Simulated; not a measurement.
EuS in the WC-type structure

Level of theory: DFT, PBE+U (U_eff = 6 eV on Eu 4f) with spin–orbit coupling, two-component spinors; plane waves to 420 eV with PAW datasets, Γ-centred 8×8×6 mesh, 0.05 eV Gaussian smearing; PAW files: the program's generated set soft_2.

```yaml
crystal:
  lattice:
    - [4.09084, 0.00000, 0.00000]
    - [-2.04542, 3.54277, 0.00000]
    - [0.00000, 0.00000, 3.74737]
  atoms:
    - { symbol: Eu, position: [0.00000, 0.00000, 0.00000] }
    - { symbol: S, position: [0.66667, 0.33333, 0.50000] }
```

This is a trial structure: such lanthanide and actinide compounds mostly take the rock-salt structure.

Magnetic state: ferromagnetic, site spin moments Eu 6.50 μB, along [111] (Cartesian), which lowers the symmetry.

The pressure at this geometry is -0.1 GPa.

**Question.** Which orbitals make up the states within about 0.6 eV of each band edge?

**Answer.** Valence edge: Eu 4f 69 %, S 3p 25 %. Conduction edge: Eu 5d 91 %. Shares are among the projected shells; the gap is 1.16 eV.

Density of states (tetrahedra, averaged over 0.3 eV; states/eV per cell of 2 atoms; energy in eV from the Fermi level):

| E (eV) | DOS |
| --- | --- |
| -4.60 | 0.0 |
| -4.30 | 0.1 |
| -4.00 | 0.3 |
| -3.70 | 1.8 |
| -3.40 | 3.5 |
| -3.10 | 1.8 |
| -2.80 | 2.2 |
| -2.50 | 4.6 |
| -2.20 | 3.5 |
| -1.90 | 7.8 |
| -1.60 | 9.0 |
| -1.30 | 6.8 |
| -1.00 | 2.0 |
| -0.70 | 0.1 |
| -0.40 | 0.0 |
| -0.10 | 0.0 |
| 0.20 | 0.0 |
| 0.50 | 0.0 |
| 0.80 | 0.0 |
| 1.10 | 0.2 |
| 1.40 | 0.6 |
| 1.70 | 1.8 |
| 2.00 | 1.3 |
| 2.30 | 1.6 |
| 2.60 | 1.0 |
| 2.90 | 0.5 |
| 3.20 | 0.6 |
| 3.50 | 1.3 |
| 3.80 | 2.5 |
| 4.10 | 2.4 |

Formal charges Eu²⁺, S²⁻ leave Eu²⁺ with an open 4f⁷ shell. A part-filled shell gives a gap only if something splits it: here on each such atom exchange fills one spin channel and leaves the other empty, so the half-filled shell acts almost as a closed one, and the gap is 1.16 eV.

The gap runs from the occupied 4f levels to the empty 5d band of the same element, so it moves with the U that sets the depth of the f levels.

Of the 7.00 f electrons on Eu, 3.29 have j = 5/2 and 3.71 have j = 7/2, a share of 47 % in j = 5/2. Without spin–orbit coupling the share would be 6/14 = 43 %, in the jj limit 86 %, so the shell stands 10 % of the way to jj coupling; exchange, which aligns spins across both levels, holds it back.

Hund's first rule gives Eu²⁺ with 7 f electrons 7 unpaired spins, a spin moment of 7 μB; the run has 6.50 μB on Eu (Gaussian weights of 0.5 Å) and 7.00 f electrons on orthogonalised orbitals. The moment is close to the ion's, so in this run the shell is localised and nearly fully polarised.

Site moments are of spin, integrated over Gaussian weights of 0.5 Å, which gives about a tenth less on f atoms than spheres do.

Of two timed runs behind this (inputs of 2 atoms), the shorter needed 25 s of wall time and the longer 2 min, on 2 threads of Arm Neoverse V2. Of these: PBE+U single point with spin-orbit coupling, 2 min. Launch command: `dft run input.yaml --threads 2 --pin off --max-ram 2662MiB --backend cpu --events-out ev --progress --plain --runs-dir out`. The hosts were shared with other jobs. The program was a development build.
